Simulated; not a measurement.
**rocksalt-structured GdSe**

Method: PBE, scalar-relativistic; collinear spin; PAW, 420 eV, Γ-centred 7×7×7 mesh, 0.05 eV Gaussian smearing; PAW files: the program's generated set soft_2.

```yaml
crystal:
  lattice:
    - [0.00000, 2.92756, 2.92756]
    - [2.92756, 0.00000, 2.92756]
    - [5.85511, 5.85511, 0.00000]
  atoms:
    - { symbol: Gd, position: [0.50000, 0.50000, 0.25000] }
    - { symbol: Se, position: [0.00000, 0.00000, 0.00000] }
    - { symbol: Gd, position: [0.50000, 0.50000, 0.75000] }
    - { symbol: Se, position: [0.00000, 0.00000, 0.50000] }
```

The start was a prototype's sites filled with these elements; the Crystallography Open Database holds the compound in this structure.

Starting moments: Gd 7.4 μB on each such atom, all parallel.

The run ends ferromagnetic, with site spin moments Gd 6.75 μB.

The cell above (space group Fm-3m at a tolerance of 0.05 Å) comes from a relaxation within its symmetry on a finer mesh. All atoms were then moved at random (spread 0.05 Å) and the cell was relaxed without symmetry.

**Question.** Does the structure survive?

**Answer.** It returns: the energy ends within 0.1 meV/atom of the undisturbed cell and space group Fm-3m is found again (tolerance 0.05 Å). The test covers only distortions that fit this cell.

```tsv
step (a selection, trial steps included)	E − E(end) (meV/atom)
1	14.3
2	23.4
3	0.0
4	0.0
5	0.0
```

Without a U the 4f levels of Gd lie too near the Fermi level, so their share of the states there, and what hangs on it, is overstated. For elements this heavy, spin–orbit coupling would shift levels and gaps; it isn't included here. The program warned that another magnetic order may lie lower. Site moments are of spin, integrated over atomic spheres. No antiparallel order was tried. The k-mesh is coarse, so small energy differences aren't converged.

Wall-clock times with 4 atoms in the input, where recorded: PBE single point, 20 s; PBE cell relaxation, 9.3 min. They ran on 2 threads of Arm Neoverse V2. Launch command: `dft run input.yaml --threads 2 --pin off --max-ram 2662MiB --backend cpu --events-out ev --progress --plain --runs-dir out`. Each time covers all that its run computed. The hosts were shared with other jobs. The program was a development build.
